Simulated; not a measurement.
# Structures of KNb3: which is lowest?

Plane-wave DFT with scalar-relativistic PAW potentials, cutoff 420 eV, Γ-centred meshes chosen by cell and gap, Gaussian smearing with energies taken to zero width. Every cell was relaxed (cell and atoms) in a run of its own, within the symmetry of its start. Functional: PBE.

Relaxed structures (starts from databases or built by putting these elements on another compound's sites):
A. Fm-3m, 4 atoms in the computed cell, a = 6.928 Å; sites (symmetry × multiplicity) K m-3m × 4, Nb -43m × 8 + m-3m × 4; start: built
B. Pm-3n, 8 atoms in the computed cell, a = 5.464 Å; sites (symmetry × multiplicity) K m-3. × 2, Nb -4m.2 × 6; start: built

**Question.** Rank them by energy. Could pressure change the order?

**Answer.**
| structure | group | E − E(lowest) (meV/atom) | V (Å³/atom) | gap on mesh (eV) |
| --- | --- | --- | --- | --- |
| A | Fm-3m | 0.0 | 20.79 | 0.00 |
| B | Pm-3n | 120 | 20.39 | 0.00 |

A is lowest, 120 meV/atom under B. The two lowest differ in volume by under 3 %, too little for a first-order estimate of what pressure does to that pair (other pairs aren't weighed here); with rigid cells even 3 % in favour of the higher one would need about 31 GPa. Other structures may lie lower than all of these, and vibrations aren't counted.

Timing: of two timed runs behind this (PBE cell relaxation; inputs of 4 to 8 atoms), the shorter took 39 s of wall time and the longer 80 s, on one thread of Arm Neoverse V2. Launch command: `dft run input.yaml --threads 1 --pin off --max-ram 2560MiB --backend cpu --events-out ev --progress --plain --runs-dir out`. The hosts were shared with other jobs. The program was a development build.
